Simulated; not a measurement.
Level of theory: DFT PBE, scalar-relativistic, plane waves, PAW, and for the lanthanide a 4f-in-core norm-conserving potential. Cutoff 690 eV, Γ-centred meshes of about 0.25 Å⁻¹ or finer for metals and 0.3 Å⁻¹ for insulators (2π included), Gaussian smearing. No spin polarisation.

These are static total energies at zero pressure.

Compare these two cells of Ba2Ho3Te, each relaxed at this level.

A.

```xyz
6
Lattice="6.0240 0.0000 0.0000 -3.0120 5.2169 0.0000 0.0000 0.0000 6.9157" Properties=species:S:1:pos:R:3 pbc="T T T"
Ba    0.0000    3.4779    4.1762
Ba    3.0120    1.7390    4.1762
Ho    0.0000    3.4779    0.6810
Ho    3.0120    1.7390    0.6810
Ho    0.0000    0.0000    0.5001
Te    0.0000    0.0000    4.0357
```

B.

```xyz
6
Lattice="4.0793 0.0000 0.0000 0.0000 5.6398 0.0000 0.0000 0.0000 9.8138" Properties=species:S:1:pos:R:3 pbc="T T T"
Ba    0.0000    0.0000    0.0847
Ba    0.0000    2.8199    4.7814
Ho    2.0396    2.8199    8.1656
Ho    2.0396    2.8199    1.7799
Ho    2.0396    0.0000    6.4738
Te    2.0396    0.0000    3.2490
```

**Question.** Which would you expect to be lower, and how large is the difference?

**Answer.** B is lower, by 41 meV/atom. A has space group P6mm (No. 183), 36.2 Å³/atom and no gap on its mesh; B has space group Pmm2 (No. 25), 37.6 Å³/atom and no gap. Counting Ba or Ho atoms around Te (for each partner element, those within 1.25 times its shortest distance or 1.15 times the sum of covalent radii, where it is the nearest in units of that sum or under 1.3), A has Te 8 and B has Te 9. The lower one is the more open, so pressure narrows the difference. In A, around Ba lie 2 Ho at 3.42–3.50 Å, 3 Ba at 3.48 Å and 3 Te at 3.48 Å; Ho on a site of symmetry 3m has 2 Ba at 3.42–3.50 Å and 6 Ho at 3.48 Å; Te has 2 Ho at 3.38–3.54 Å and 6 Ba at 3.48 Å; 1 more site not described. In B, Ba on its first site has 2 Te at 3.76 Å, 10 Ho at 3.87–3.99 Å and 2 Ba at 4.08 Å; Ho on its first site has 3 Ho at 3.29–3.43 Å, 6 Ba at 3.89–3.95 Å and 2 Ho at 4.08 Å; around Te lie 3 Ho at 3.18–3.22 Å, 6 Ba at 3.76–3.80 Å and 2 Te at 4.08 Å; 3 more sites not described. Both come from trial cells of a structure search, whose lowest cell (P-3m1, 43.4 Å³/atom) lies 115 meV/atom below the lower of the two.

These runs have no spin–orbit coupling, which can matter for Te. Cells relaxed within their symmetry can be saddle points. Some structure types and database cells were kept out of the candidates from the start, so a known form may be missing.

The lanthanide is trivalent by construction, without f bands, f moments or other valences.

Run times: 3 of the runs behind this (PBE cell relaxation; inputs of 6 atoms) took 4.1 to 7.9 min of wall time each, on one thread of Arm Neoverse V2. Launch command: `dft run input.yaml --threads 1 --pin off --max-ram 2816MiB --backend cpu --events-out ev --progress --plain --runs-dir out`. The hosts were shared, and the program was a development build.
